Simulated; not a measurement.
## Work function of Li(111): what the settings cost and change

How thick a slab and how much vacuum does the work function of Li(111) need?

Program: an electronic-structure code. Level of theory: plane-wave DFT, PBE, built-in PAW. Results are calculated unless marked as measured.

**1. The starting structure**

The cell holds 1 atom: 1 Li. Cell: a = 4.936 Å, b = 4.936 Å, c = 18.000 Å, α = 90.0°, β = 90.0°, γ = 60.0°. Vacuum lies along c.

**2. Run, setting 1 layer**

A work function rests on the faint tail of the density, so the SCF threshold is tight. The slab grows from one layer, at fixed mesh and 18 Å of vacuum; then the vacuum is varied on one slab.

The input, input.yaml:

```yaml
crystal:
  lattice:
    - [4.9356053327, 0.0, 0.0]
    - [2.4678026663, 4.2743596012, 0.0]
    - [0.0, 0.0, 18.0]
  atoms:
    - { symbol: Li, position: [0.6666666667, 0.6666666667, 0.5] }
kpoints:
  mp_grid: { grid: [10, 10, 1] }
hamiltonian:
  xc: pbe
scf:
  occupations: { method: fermi_dirac, width: 0.1 }
  convergence: { dr2_threshold: 1.0e-09 }
efield:
  axis: 3
  dipole_correction: true
  ramp_position: 0.97
  ramp_width: 0.06
output:
  write_potential: true
  write_density: true
  volumetric_format: npy
  elf: true
```

Launch:

```
$ dft run input.yaml --threads 2 --pin off --max-ram 3072MiB --backend cpu --events-out ev --progress --plain --runs-dir out
```

Numbers of over 12 decimals in the logs are rounded to 6 here.

Log:

```text
Engine: dft, aarch64-unknown-linux-gnu
Pseudopotentials: kind: paw
Pseudopotential: Li, paw, valence charge 3, recommended cutoff 420 eV (normal), Li.paw
Functional definition: PBE
  parameter kappa = 0.804
  parameter beta = 0.066725
  exchange = pbe_x(kappa = kappa, mu = beta*pi^2/3)
  correlation = pbe_c(beta = beta)
Crystal: 1 atoms, lattice volume = 379.738 Å³
Basis set: ecut = 420 eV, 7375 PW (Γ)
Bands: 6, of which v1, the nominal top of the filled ones, is band 2 counted from 1 (1 counted from 0)
Symmetry: 12 space group operations
k-points: 14 of 100
Non-local potential: Li, projectors of the file, l = 0: 3, l = 1: 2, l = 2: 1
PAW form: soft (Blöchl's): semilocal exchange-correlation on the pseudo side does not see the compensation charge
PAW one-centre angular grid: Li, 110 points (default); XC on 64 Gauss nodes
Initial density: superposition of atomic densities (neutral atoms: chi_scale 0, normalization atom), corrected by the library's trained network
Initial wavefunctions: pseudopotential atomic-orbital guess
Functional: x = pbe(κ = 0.804, μ = 0.219515), c = pbe(β = 0.066725)
SCF iter   1: F=—  HF=-203.475839 eV  |F-HF|=—  |Δ(HF+E_count)|=         —  Δρ=6.76e-4  dr2=5.26e-3  ethr=1.77e-3  p=0.000 e·Å  D=2.80e-17 V/Å  ΔV_dip=-0.00 eV  dr2_dipole=3.19e-12  V_vac-E_F(+/−)=3.07/3.07 eV  ⟨swp⟩=5.5  Hψ=814  notcnv=0
efield: sawtooth ramp at fractional position 0.9700 (set: `efield.ramp_position`, or a place that a band, a saddle search or an elastic batch's reference lends), width 0.0600; the density the first Hamiltonian is built on has a dipole p = 0.000 e·Å; the dipole correction subtracts the counter field D = 2.80e-17 V/Å, which shifts the + side's vacuum level by -0.00 eV against the − side's; the planar-averaged density in the ramp window peaks in size at 2.2e-6 e/Å³
preconditioner: auto → LDOS  [metal: Δε(μ)=0.217 eV  Ē_g=2.998 eV  σ=0.100 eV  W_gap=0.46  n_scr=6 (ndim 8)  ℏωp=1.9 eV  f_vac=0.640  D(μ)=1.06/eV (n_scr^D=4)  β→1.0]
SCF iter   2: F=—  HF=-203.477884 eV  |F-HF|=—  |Δ(HF+E_count)|=   2.05e-3  Δρ=2.74e-4  dr2=9.53e-4  ethr=1.75e-4  p=-0.000 e·Å  D=-8.15e-7 V/Å  ΔV_dip=0.00 eV  dr2_dipole=8.87e-13  V_vac-E_F(+/−)=3.08/3.08 eV  ⟨swp⟩=2.4  Hψ=223  notcnv=0
SCF iter   3: F=—  HF=-203.478751 eV  |F-HF|=—  |Δ(HF+E_count)|=   8.67e-4  Δρ=5.02e-5  dr2=1.77e-5  ethr=3.18e-5  p=-0.000 e·Å  D=-6.64e-7 V/Å  ΔV_dip=0.00 eV  dr2_dipole=1.77e-11  V_vac-E_F(+/−)=3.08/3.08 eV  ⟨swp⟩=1.6  Hψ=93  notcnv=0
SCF iter   4: F=—  HF=-203.478762 eV  |F-HF|=—  |Δ(HF+E_count)|=   1.15e-5  Δρ=5.91e-6  dr2=1.37e-7  ethr=5.91e-7  p=0.000 e·Å  D=1.77e-7 V/Å  ΔV_dip=-0.00 eV  dr2_dipole=3.72e-14  V_vac-E_F(+/−)=3.08/3.08 eV  ⟨swp⟩=2.1  Hψ=108  notcnv=0
SCF iter   5: F=—  HF=-203.478762 eV  |F-HF|=—  |Δ(HF+E_count)|=   8.42e-7  Δρ=7.76e-7  dr2=3.44e-9  ethr=4.56e-9  p=0.000 e·Å  D=7.39e-8 V/Å  ΔV_dip=-0.00 eV  dr2_dipole=7.27e-14  V_vac-E_F(+/−)=3.08/3.08 eV  ⟨swp⟩=2.0  Hψ=99  notcnv=0
SCF iter   6: F=-203.478762 eV  HF=-203.478762 eV  |F-HF|=2.80e-10  |Δ(HF+E_count)|=   2.29e-8  Δρ=1.00e-7  dr2=8.89e-11  ethr=3.33e-11  p=-0.000 e·Å  D=-1.15e-8 V/Å  ΔV_dip=0.00 eV  dr2_dipole=3.39e-15  V_vac-E_F(+/−)=3.08/3.08 eV  ⟨swp⟩=3.9  Hψ=393  notcnv=0
SCF 1 converged in 6 iterations: F = -203.478762 eV  dr2 = 8.89e-11
  greatest PAW one-centre occupation: 1.000 electrons in one spin orbital (limit 2), on the Li atom at site 0 (counted from 0), in its partial waves of l = 0
WARN: The output density's exchange-correlation potential varies sharply where the density is thin. Do not read a vacuum level from v_tot or v_xc, or from such a field of the output density. On a cell that repeats whose density bears no net charge and no dipole along the vacuum's axis use v_es (v_loc + v_h of the components); under efield.dipole_correction with no amplitude use v_es + v_field, which holds any externa [...]
SCF converged after 6 iterations
Free energy (F): -203.478762 eV
Harris-Foulkes:  -203.478762 eV  (|F-HF|=2.80e-10)
Internal energy: -203.444981 eV  (E = F + TS)
E sigma→0 (E₀):  -203.461871 eV
Entropy (-TS):   -0.033780 eV (-33.780 meV/atom)
Fermi energy:    -2.694245 eV
Dipole field:    D = 0.000000 V/Å  (p = 0.000000 e·Å, saw-weighted, corrected)
Work function:   Φ+ = 3.0762 eV   Φ− = 3.0762 eV
Levels:          The Fermi level and band energies are counted from a zero that moves with the ramp; work functions are not
--- Per-component energies (eV) ---
  E_band       = -106.671933
  E_kinetic    = 18.722564
  E_local      = -255.517927  (includes V_loc(G=0)·N_el)
  E_nonlocal   = -33.467071
  E_hartree    = 93.309025
  E_xc         = -8.153439
  E_vxc        = -10.448278  (∫ρ·V_xc dr)
  E_paw        = -20.917830  (= ΣΔE_a)
  E_vpaw       = -12.579359  (= ΣTr[D̂ρ^β])
  E_aug_tail   = 0.000015  (compensation charges beyond the density's cutoff)
  E_efield     = 0.000000  (sawtooth field / dipole correction)
  E_vefield    = 0.000000  (∫n·V_field dr)
  E_ewald      = 2.579682
  E_smearing   = -0.033780  (= −TS)
  E_closure    = 0.000000  (closes the sum)
  Σ components = -203.478762   (vs F -203.478762, Δ=0.00e0)
--- Band table (eV; the first three rows and the last of 14) ---
  k-point 0: bands = ["-51.7507", "-3.6917", "-1.5417", "0.0279", "0.7176", "0.9852"]
  k-point 1: bands = ["-51.7507", "-3.6184", "-1.4648", "0.1085", "0.7958", "1.0618"]
  k-point 2: bands = ["-51.7507", "-3.3988", "-1.2363", "0.3451", "0.7257", "1.0269"]
  k-point 13: bands = ["-51.7507", "-1.7377", "-1.0923", "-0.9516", "0.1542", "1.5771"]
```

Run time: 2.4 s. Hardware: 2 threads of Arm Neoverse V2, shared host; peak memory 0.43 GiB; 4.6 s of CPU time.

Reading the cycles: dr2 is the Hartree energy of the density residual (eV), the measure of convergence; HF is the Harris–Foulkes estimate of the energy, which meets the free energy F at convergence.

Numbers from this step:

| Property | Result |
| --- | --- |
| energy at zero smearing | -203.4619 eV |
| work function, upper face | 3.076 eV |

Running mean over 1.007 Å of the planar mean; the ramp of the sawtooth is left out. The electron's electrostatic potential energy less the Fermi level by z:

z (Å), electron's electrostatic potential energy less the Fermi level (eV) and a bar from the least value:
```
     2.88       3.08 ##############################
     3.31       3.08 ##############################
     3.74       3.08 ##############################
     4.18       3.07 ##############################
     4.61       3.07 ##############################
     5.04       3.07 ##############################
     5.47       3.06 ##############################
     5.90       3.04 ##############################
     6.19       3.01 #############################
     6.62       2.93 #############################
     7.06       2.78 ###########################
     7.49       2.48 ########################
     7.92       1.92 ###################
     8.35       0.92 ##########
     8.78      -0.10 
     9.22      -0.10 
     9.65       0.92 ##########
    10.08       1.92 ###################
    10.51       2.48 ########################
    10.94       2.78 ###########################
    11.38       2.93 #############################
    11.81       3.01 #############################
    12.10       3.04 ##############################
    12.53       3.06 ##############################
    12.96       3.07 ##############################
    13.39       3.07 ##############################
    13.82       3.07 ##############################
    14.26       3.08 ##############################
    14.69       3.08 ##############################
    15.12       3.08 ##############################
```

ELF in the ca plane at fractional y = 0.667, with atoms of Li within 0.2 Å of it. It is the smooth field of the valence electrons, not physical close to the nuclei.

Ten even steps from '0' (0.00 × 1e-1) to '9' (9.82 × 1e-1), each cell a mean:
```
00000000000000013578755687642100000000000000
00000000000000124675100037653100000000000000
00000000000000124661045104653100000000000000
00000000000000124650199602653100000000000000
00000000000000124651089403653100000000000000
00000000000000124663012015653100000000000000
00000000000000024677421367652100000000000000
00000000000000013578887887642100000000000000
00000000000000012467888876531000000000000000
00000000000000012356788876421000000000000000
00000000000000012357788876431000000000000000
00000000000000012467888887532000000000000000
```
Columns run along c (18.0 Å), rows up along a (4.9 Å). Atoms in or near the plane, at fractional coordinates: Li at (0.50, 0.67).

Valence density in the ca plane at fractional y = 0.667, with atoms of Li within 0.2 Å of it. It is the smooth field of the valence electrons, not physical close to the nuclei.

Values in e/Å³, 7 rows by 16 columns, each cell a mean:
```
0.0 0.0 0.0 0.0 0.0 0.0 0.0 0.0 0.0 0.0 0.0 0.0 0.0 0.0 0.0 0.0
0.0 0.0 0.0 0.0 0.0 0.0 0.0 0.4 0.8 0.0 0.0 0.0 0.0 0.0 0.0 0.0
0.0 0.0 0.0 0.0 0.0 0.0 0.0 1.0 1.9 0.0 0.0 0.0 0.0 0.0 0.0 0.0
0.0 0.0 0.0 0.0 0.0 0.0 0.0 0.0 0.0 0.0 0.0 0.0 0.0 0.0 0.0 0.0
0.0 0.0 0.0 0.0 0.0 0.0 0.0 0.0 0.0 0.0 0.0 0.0 0.0 0.0 0.0 0.0
0.0 0.0 0.0 0.0 0.0 0.0 0.0 0.0 0.0 0.0 0.0 0.0 0.0 0.0 0.0 0.0
0.0 0.0 0.0 0.0 0.0 0.0 0.0 0.0 0.0 0.0 0.0 0.0 0.0 0.0 0.0 0.0
```
Columns run along c (18.0 Å), rows up along a (4.9 Å). Atoms in or near the plane, at fractional coordinates: Li at (0.50, 0.67).

Electrostatic potential energy in the ca plane at fractional y = 0.667, with atoms of Li within 0.2 Å of it. With pseudopotentials it is smooth inside the atoms' cores, unlike the true potential.

Ten even steps from '0' (-6.7 eV) to '9' (0.4 eV), each cell a mean:
```
99999999999999999988655678999999999999999999
99999999999999999876310257899999999999999999
99999999999999999874000015789999999999999999
99999999999999999862000005789999999999999999
99999999999999999863000015789999999999999999
99999999999999999875100036899999999999999999
99999999999999999987533467899999999999999999
99999999999999999998777788999999999999999999
99999999999999999999999999999999999999999999
99999999999999999999999999999999999999999999
99999999999999999999999999999999999999999999
99999999999999999999888899999999999999999999
```
Columns run along c (18.0 Å; values clipped at the 3rd and 97th percentile), rows up along a (4.9 Å). Atoms in or near the plane, at fractional coordinates: Li at (0.50, 0.67).

The work function is 3.076 eV.

**3. Slab, 2 atoms**

System of this step: Li(111). The cell holds 2 atoms: 2 Li. Cell: a = 4.936 Å, b = 4.936 Å, c = 19.007 Å, α = 90.0°, β = 90.0°, γ = 60.0°. Vacuum lies along c.

input.yaml, the sections that differ from step 2:

```yaml
crystal:
  lattice:
    - [4.9356053327, 0.0, 0.0]
    - [2.4678026663, 4.2743596012, 0.0]
    - [0.0, 0.0, 19.0074762197]
  atoms:
    - { symbol: Li, position: [0.6666666667, 0.6666666667, 0.4734978961] }
    - { symbol: Li, position: [0.0, 0.0, 0.5265021039] }
output:
  write_potential: true
  write_density: true
  volumetric_format: npy
# kpoints, hamiltonian, scf, efield: as in step 2
```

Log:

```text
[...]
Crystal: 2 atoms, lattice volume = 400.992 Å³
Basis set: ecut = 420 eV, 7845 PW (Γ)
Bands: 7, of which v1, the nominal top of the filled ones, is band 3 counted from 1 (2 counted from 0)
Symmetry: 6 space group operations
k-points: 14 of 100 (time reversal used)
[...]
Free energy (F): -407.873055 eV
[...]
Internal energy: -407.831340 eV  (E = F + TS)
E sigma→0 (E₀):  -407.852198 eV
Entropy (-TS):   -0.041715 eV (-20.857 meV/atom)
Fermi energy:    -2.399547 eV
Dipole field:    D = 0.000001 V/Å  (p = 0.000001 e·Å, saw-weighted, corrected)
Work function:   Φ+ = 2.9158 eV   Φ− = 2.9158 eV
[...]
--- Band table (eV; the first three rows and the last of 14) ---
[...]
[key lines of the parts left out:]
SCF converged after 7 iterations
```

The job ended after 3 s (2 threads; peak memory 0.42 GiB; 5.8 s of CPU time).

The work function is 2.916 eV, -0.160 eV from the run “1 layer”, at 1.3 times its CPU time.

**4. Run, 3 atoms**

System of this step: Li(111). The cell holds 3 atoms: 3 Li. Cell: a = 4.936 Å, b = 4.936 Å, c = 20.015 Å, α = 90.0°, β = 90.0°, γ = 60.0°. Vacuum lies along c.

input.yaml, the sections that differ from step 3:

```yaml
crystal:
  lattice:
    - [4.9356053327, 0.0, 0.0]
    - [2.4678026663, 4.2743596012, 0.0]
    - [0.0, 0.0, 20.0149524395]
  atoms:
    - { symbol: Li, position: [0.3333333333, 0.3333333333, 0.4496638214] }
    - { symbol: Li, position: [0.6666666667, 0.6666666667, 0.5] }
    - { symbol: Li, position: [0.0, 0.0, 0.5503361786] }
# kpoints, hamiltonian, scf, efield, output: as in step 3
```

Log:

```text
[...]
Crystal: 3 atoms, lattice volume = 422.246 Å³
Basis set: ecut = 420 eV, 8269 PW (Γ)
Bands: 9, of which v1, the nominal top of the filled ones, is band 5 counted from 1 (4 counted from 0)
Symmetry: 6 space group operations
k-points: 14 of 100 (time reversal used)
[...]
Free energy (F): -612.566697 eV
[...]
Internal energy: -612.490219 eV  (E = F + TS)
E sigma→0 (E₀):  -612.528458 eV
Entropy (-TS):   -0.076479 eV (-25.493 meV/atom)
Fermi energy:    -2.211972 eV
Dipole field:    D = -0.000000 V/Å  (p = -0.000000 e·Å, saw-weighted, corrected)
Work function:   Φ+ = 2.9091 eV   Φ− = 2.9091 eV
[...]
--- Band table (eV; the first three rows and the last of 14) ---
[...]
[key lines of the parts left out:]
SCF converged after 7 iterations
```

Run time: 3.5 s. Hardware: 2 threads; peak memory 0.45 GiB; 6.9 s of CPU time.

The work function is 2.909 eV, -0.007 eV from the run “2 layers”, at 1.2 times its CPU time.

**5. Run, 4 atoms**

System of this step: Li(111). The cell holds 4 atoms: 4 Li. Cell: a = 4.936 Å, b = 4.936 Å, c = 21.022 Å, α = 90.0°, β = 90.0°, γ = 60.0°. Vacuum lies along c.

input.yaml, the sections that differ from step 4:

```yaml
crystal:
  lattice:
    - [4.9356053327, 0.0, 0.0]
    - [2.4678026663, 4.2743596012, 0.0]
    - [0.0, 0.0, 21.0224286592]
  atoms:
    - { symbol: Li, position: [0.0, 0.0, 0.4281141892] }
    - { symbol: Li, position: [0.3333333333, 0.3333333333, 0.4760380631] }
    - { symbol: Li, position: [0.6666666667, 0.6666666667, 0.5239619369] }
    - { symbol: Li, position: [0.0, 0.0, 0.5718858108] }
# kpoints, hamiltonian, scf, efield, output: as in step 4
```

Log:

```text
[...]
Crystal: 4 atoms, lattice volume = 443.501 Å³
Basis set: ecut = 420 eV, 8669 PW (Γ)
Bands: 10, of which v1, the nominal top of the filled ones, is band 6 counted from 1 (5 counted from 0)
Symmetry: 6 space group operations
k-points: 14 of 100 (time reversal used)
[...]
Free energy (F): -817.326391 eV
[...]
Internal energy: -817.257417 eV  (E = F + TS)
E sigma→0 (E₀):  -817.291904 eV
Entropy (-TS):   -0.068974 eV (-17.243 meV/atom)
Fermi energy:    -2.168135 eV
Dipole field:    D = -0.000000 V/Å  (p = -0.000000 e·Å, saw-weighted, corrected)
Work function:   Φ+ = 3.0411 eV   Φ− = 3.0411 eV
[...]
--- Band table (eV; the first three rows and the last of 14) ---
[...]
[key lines of the parts left out:]
SCF converged after 7 iterations
```

Wall time 4 s (2 threads); peak memory 0.46 GiB; 7.8 s of CPU time.

The work function is 3.041 eV, +0.132 eV from the run “3 layers”, at 1.1 times its CPU time.

**6. Run, 5 atoms**

System of this step: Li(111). The cell holds 5 atoms: 5 Li. Its edges and angles: a = 4.936 Å, b = 4.936 Å, c = 22.030 Å, α = 90.0°, β = 90.0°, γ = 60.0°. Vacuum lies along c.

input.yaml, the sections that differ from step 5:

```yaml
crystal:
  lattice:
    - [4.9356053327, 0.0, 0.0]
    - [2.4678026663, 4.2743596012, 0.0]
    - [0.0, 0.0, 22.0299048789]
  atoms:
    - { symbol: Li, position: [0.6666666667, 0.6666666667, 0.4085355815] }
    - { symbol: Li, position: [0.0, 0.0, 0.4542677907] }
    - { symbol: Li, position: [0.3333333333, 0.3333333333, 0.5] }
    - { symbol: Li, position: [0.6666666667, 0.6666666667, 0.5457322093] }
    - { symbol: Li, position: [0.0, 0.0, 0.5914644185] }
# kpoints, hamiltonian, scf, efield, output: as in step 5
```

Log:

```text
[...]
Crystal: 5 atoms, lattice volume = 464.755 Å³
Basis set: ecut = 420 eV, 9115 PW (Γ)
Bands: 13, of which v1, the nominal top of the filled ones, is band 8 counted from 1 (7 counted from 0)
Symmetry: 6 space group operations
k-points: 14 of 100 (time reversal used)
[...]
k-point 1: bands = [... 4 lower, -48.5846, -4.7826, -3.1965, -1.6093, -0.0535, 0.1668, 0.2803, 0.8183, ... 1 higher]
  k-point 2: bands = [... 4 lower, -48.5847, -4.5945, -2.9965, -1.4268, -0.8519, -0.2631, 0.2373, 0.9119, ... 1 higher]
  k-point 13: bands = [... 4 lower, -48.5848, -3.1747, -2.6308, -2.4548, -1.4858, -0.8431, -0.7939, 0.3380, ... 1 higher]
[key lines of the parts left out:]
SCF converged after 7 iterations
Free energy (F): -1022.028966 eV
Fermi energy:    -1.885946 eV
Dipole field:    D = 0.000000 V/Å  (p = 0.000000 e·Å, saw-weighted, corrected)
Work function:   Φ+ = 2.8454 eV   Φ− = 2.8453 eV
```

Wall time 5.2 s (2 threads); peak memory 0.48 GiB.

The work function is 2.845 eV, -0.196 eV from the run “4 layers”, at 1.3 times its CPU time.

**7. Slab, 6 atoms**

System of this step: Li(111). The cell holds 6 atoms: 6 Li. Its edges and angles: a = 4.936 Å, b = 4.936 Å, c = 23.037 Å, α = 90.0°, β = 90.0°, γ = 60.0°. Vacuum lies along c.

input.yaml, the sections that differ from step 6:

```yaml
crystal:
  lattice:
    - [4.9356053327, 0.0, 0.0]
    - [2.4678026663, 4.2743596012, 0.0]
    - [0.0, 0.0, 23.0373810987]
  atoms:
    - { symbol: Li, position: [0.3333333333, 0.3333333333, 0.3906694065] }
    - { symbol: Li, position: [0.6666666667, 0.6666666667, 0.4344016439] }
    - { symbol: Li, position: [0.0, 0.0, 0.4781338813] }
    - { symbol: Li, position: [0.3333333333, 0.3333333333, 0.5218661187] }
    - { symbol: Li, position: [0.6666666667, 0.6666666667, 0.5655983561] }
    - { symbol: Li, position: [0.0, 0.0, 0.6093305935] }
# kpoints, hamiltonian, scf, efield, output: as in step 6
```

Log:

```text
[...]
Crystal: 6 atoms, lattice volume = 486.009 Å³
Basis set: ecut = 420 eV, 9503 PW (Γ)
Bands: 15, of which v1, the nominal top of the filled ones, is band 9 counted from 1 (8 counted from 0)
Symmetry: 6 space group operations
k-points: 14 of 100 (time reversal used)
[...]
k-point 1: bands = [... 5 lower, -48.4359, -4.8532, -3.5662, -2.0626, -0.6115, 0.0319, 0.2071, 0.7011, ... 2 higher]
  k-point 2: bands = [... 5 lower, -48.4365, -4.6656, -3.3718, -1.8638, -0.9830, -0.3766, -0.3467, 0.5467, ... 2 higher]
  k-point 13: bands = [... 5 lower, -48.4401, -3.2367, -2.6410, -2.6313, -1.8885, -1.3523, -1.1323, -0.3697, ... 2 higher]
[key lines of the parts left out:]
SCF converged after 8 iterations
Free energy (F): -1226.703512 eV
Fermi energy:    -1.835929 eV
Dipole field:    D = -0.000000 V/Å  (p = -0.000000 e·Å, saw-weighted, corrected)
Work function:   Φ+ = 2.9550 eV   Φ− = 2.9550 eV
```

The job ended after 6.3 s (2 threads; peak memory 0.51 GiB; 12 s of CPU time).

The work function is 2.955 eV, +0.110 eV from the run “5 layers”, at 1.2 times its CPU time.

(Continued in part 2 of 2.)

[Logs are printed without paths, hosts, clocks, repeated set-up lines and the standing remarks that a program may print on its own settings, such as how far it seeks lower states.]

[Hosts, paths, dates, database ids (printed as entryN), source tags and the programs' standing remarks are cut or masked in the printed files.]

[Maps of the electrostatic potential energy from the program leave out the sawtooth potential of an applied field or a dipole correction, so their vacuum need not be flat; planar profiles and work functions include it.]
